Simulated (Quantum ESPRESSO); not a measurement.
## GaF under changes of volume

One of the cells (16.327 Å³/atom); the others are scaled copies at fixed shape and fractional positions:

```
Ga F
1.0
     2.88766    0.00000    0.00000
     0.00000    2.88766    0.00000
     0.00000    0.00000    3.91613
Ga F
1 1
Direct
  0.00000 0.00000 0.00000
  0.50000 0.50000 0.50000
```

The cell was built by a generator and needn't be a form met in nature.

* Program: Quantum ESPRESSO 7.5
* Functional: PBE
* Potentials or basis: SSSP 1.3 efficiency PBE
* Cutoff: 952 eV
* Density cutoff: 7619 eV
* k mesh: 9 × 9 × 7
* Occupations: fermi-dirac, width 0.05 eV
* Spin: no spin polarisation

```tsv
volume (Å³/atom)	energy over the lowest point (meV/atom)	pressure (GPa)	gap on the mesh (eV)
15.348	0.00	-1.7	0.12
15.674	3.96	-2.5	0.18
16.001	?	?	?
16.327	16.44	-3.9	0.32
16.654	24.64	-4.4	0.39
16.981	33.94	-4.9	0.46
17.307	44.20	-5.3	0.54
```

What does the run at 16.001 Å³/atom give?

Energy over the lowest point 9.49 meV/atom; pressure -3.2 GPa; gap on the mesh 0.25 eV.

Worked out: A Birch-Murnaghan fit of order 3 (a polynomial in V^(-2/3)) to the other rows has no minimum within the range. It gives 9.51 meV/atom at 16.001 Å³/atom, against the run's 9.49, and -dE/dV = -3.1 GPa, against -3.2. A parabola through the other rows of the gap, of slope 3.32 eV per unit of ln V there, gives 0.25 eV, against the run's 0.25.

Energies are extrapolated to zero smearing.

Caveats: an odd mesh through Γ misses points on the zone boundary, where band edges often lie. Spin-orbit coupling on Ga is left out.

Cost: 7 timed runs behind this (PBE single point; inputs of 2 atoms) needed 21 to 41 s of wall time each (median 25 s), on one thread of Intel Xeon 6975P-C (Granite Rapids). Launch command: `OMP_NUM_THREADS=1 pw.x -in pw.in > pw.out`. The hosts were shared, so the times are rough.
